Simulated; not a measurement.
## Notes on K2OsCl6

```
K Os Cl
1.0
     0.00000    4.89275    4.89275
     4.89275    0.00000    4.89275
     4.89275    4.89275    0.00000
K Os Cl
2 1 6
Direct
  0.25000 0.25000 0.25000
  0.75000 0.75000 0.75000
  0.00000 0.00000 0.00000
  0.75600 0.24400 0.24400
  0.24400 0.75600 0.24400
  0.24400 0.75600 0.75600
  0.75600 0.24400 0.75600
  0.24400 0.24400 0.75600
  0.75600 0.75600 0.24400
```

Single point with r2SCAN, no spin polarisation. Cutoff 500 eV, PAW datasets, 6×6×6 Γ-centred k mesh, gaussian filling (width 0.2644 eV).

Question: Is there a gap?

Answer: It is a metal, with about 10 states/eV a cell as the mean within 0.25 eV of the Fermi level, mostly Os d (64 %) and Cl p (33 %).

Question: What is the formation energy?

Answer: -1.35 eV an atom against the elements' usual phases (free molecules for gases, crystals otherwise, with no correction for O₂ or N₂), so it is bound against them; other compounds may still compete. Relaxing would lower it.

Question: What do density and ELF say about some of the short contacts?

Answer: Os–Cl at 2.39 Å: least valence density 0.59 e/Å³ and ELF 0.26 there. K–Cl at 3.46 Å: least valence density 0.04 e/Å³ and ELF 0.02 there, so no covalent bond. Both are smooth PAW fields, read partly inside the augmentation spheres.

Question: Is the cell too large or too small?

Answer: The pressure is -2.5 GPa (compression positive), so with the atoms held at these fractions the cell would first shrink; the forces are large, so a full relaxation may end otherwise.

Question: Which element gives electrons and which takes them?

Answer: Bader charges in e: K +0.89, Os +1.43, Cl -0.53. In the mean Os gives up most and Cl takes most.

Question: Which atom feels the largest force, and which way?

Answer: The largest is on Cl6 (and as large on other atoms): 0.80 eV/Å, components (0.80, 0.00, 0.00). It makes 0° with the line to a nearest neighbour, Os3 at 2.39 Å, pointing towards it.

Origin: a known structure type with other elements, at an estimated volume, so it need not be a known compound. Caveats: many states at the Fermi level without spin polarisation, so a magnetic state may lie lower; the Fermi level lies in a narrow band between gaps, which spin or distortion may split; correlation that this level lacks may open a gap in such a compound; wide smearing.

The run behind this (9 atoms in its input) took 96 s of wall time on one thread (processor not recorded). The program was a development build.
